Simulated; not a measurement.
Level of theory: DFT PBE, scalar-relativistic, plane waves, PAW. Settings: cutoff 420 eV, Γ-centred meshes spaced at most about 0.3 Å⁻¹, and about 0.25 Å⁻¹ or finer for metals (2π included), Gaussian smearing. No spin polarisation.

These are static total energies at zero pressure.

Question: Order these relaxed structures of RbPd4N3 by energy, lowest first, with the energy over the lowest of them.
A. Space group Cmmm (No. 65), orthorhombic, a = 5.521 Å, b = 6.409 Å, c = 9.713 Å. Rb has 2 N at 2.64 Å, 4 N at 2.82 Å, 2 N at 3.77 Å and 4 Pd at 3.91 Å; Pd has 1 N at 1.96 Å, 4 Pd at 2.77–2.80 Å, 3 N at 3.56–3.59 Å, 1 Pd at 3.64 Å, 1 Rb at 3.91 Å and 3 Pd at 3.92–3.94 Å; N on a site of symmetry m2m has 1 N at 1.12 Å, 1 Rb at 2.64 Å and 2 Rb at 2.82 Å; N on a site of symmetry mmm has 4 Pd at 1.96 Å.
B. Space group Immm (No. 71), orthorhombic, a = 5.585 Å, b = 5.921 Å, c = 9.408 Å. Rb is surrounded by 6 N at 2.85–2.96 Å and 12 Pd at 3.57 Å; Pd is surrounded by 1 N at 2.00 Å, 3 Pd at 2.76–2.83 Å, 1 N at 3.08 Å, 2 N at 3.37 Å, 2 Pd at 3.51 Å and 3 Rb at 3.57 Å; N on a site of symmetry mm2 is surrounded by 1 N at 1.11 Å and 2 Rb at 2.85 Å; N on a site of symmetry mmm is surrounded by 4 Pd at 2.00 Å and 2 Rb at 2.96 Å.

Answer: A (0 meV/atom), B (16 meV/atom). Counting N atoms around Pd and Rb (those within 1.25 times the shortest such distance or 1.15 times the sum of covalent radii): A has Rb 6, Pd 1; B has Rb 6, Pd 1. A and B both hold N–N pairs as short as in free N₂ molecules. Both come from invented guesses. The lowest form computed isn't among them: it has space group Amm2 (No. 38), 18.4 Å³/atom and lies 15 meV/atom below the best shown. Even the lowest of the cells shown lies +0.65 eV/atom against the elements.

The k mesh leaves some 4 meV/atom of noise in the energy of each metallic cell. Cells relaxed within their symmetry can be saddle points. Some structure types and database cells were kept out of the candidates from the start, so a known form may be missing.
